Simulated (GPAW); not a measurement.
Here is a GPAW 26.7.0 calculation.

The input run.py:

```python
import numpy as np
from ase.io import read
from gpaw import PW
from gpaw.dft import DFT
from gpaw.hubbard import aoom

atoms = read('POSCAR')
atoms.set_initial_magnetic_moments([1.0, 0.0])

dft = DFT(atoms,
          mode=PW(600),
          xc='LDA',
          kpts={'size': (7, 7, 7), 'gamma': True},
          occupations={'name': 'methfessel-paxton', 'order': 0, 'width': 0.05},
          setups={'Ce': ':f,10.0'},
          nbands=23,
          convergence={'density': 0.0001, 'energy': 1e-05},
          maxiter=120,
          txt='gpaw.txt')
print(f'Energy: {dft.calculate_energy():.6f} eV')
print('Forces (eV/A):')
print(dft.calculate_forces().round(4))
print('Stress (eV/A^3):', dft.calculate_stress().round(6))
print('Moments:', dft.magmoms()[1][:, 2].round(3))
dft.write_converged()
dft.write_gpw_file('gs.gpw')
for a, l in {0: 3}.items():
    setup = dft.setups[a]
    for s, D_ii in enumerate(dft.density.D_asii[a]):
        n_mm = aoom(D_ii, l, setup.l_j, setup.n_j, setup.N0_q)[0]
        print(f'atom {a} spin {s} trace {n_mm.trace():.4f} eigenvalues', *np.linalg.eigvalsh(n_mm).round(3))
        np.savetxt(f'occupation-{a}-{s}.dat', n_mm, fmt='%8.4f')
```

The input POSCAR:

```
CeN
1.0
    0.0000000000      2.5055025500      2.5055025500
    2.5055025500      0.0000000000      2.5055025500
    2.5055025500      2.5055025500      0.0000000000
Ce N
1 1
Direct
    0.5000000000      0.5000000000      0.5000000000
    0.0000000000      0.0000000000      0.0000000000
```

Potentials or basis: the program's PAW data sets (release 1.2.1) made for this functional, pw.

The run is started by

```bash
$ OMP_NUM_THREADS=1 python run.py
```

Question: Estimate the band gap on the k mesh.

Answer: None (metal or under the smearing width).

Question: Predict the pressure.

Answer: -14.0 GPa.

Question: Predict the net moment.

Answer: 0.00 μB per cell.

Eigenvalues of the final occupation matrices:
| site | spin | trace | eigenvalues |
| --- | --- | --- | --- |
| atom 1  | 1 | 0.17 | 0.01 0.01 0.01 0.03 0.03 0.03 0.03 |
| atom 1  | 2 | 0.17 | 0.01 0.01 0.01 0.03 0.03 0.03 0.03 |

Caveat: the cutoff is short for stress and forces, so pressures can be off by a GPa or more; one-centre terms of the f shell are cut off; the magnetic or orbital state may not be the lowest; spin-orbit coupling is left out, which moves the levels of the heavy elements. The state reached can hang on the start; a lower one may exist.

Timing: the GPAW run behind this (2 atoms in its input) needed 18 s on one thread of Intel Xeon 6975P-C (Granite Rapids). The host was shared with other jobs.
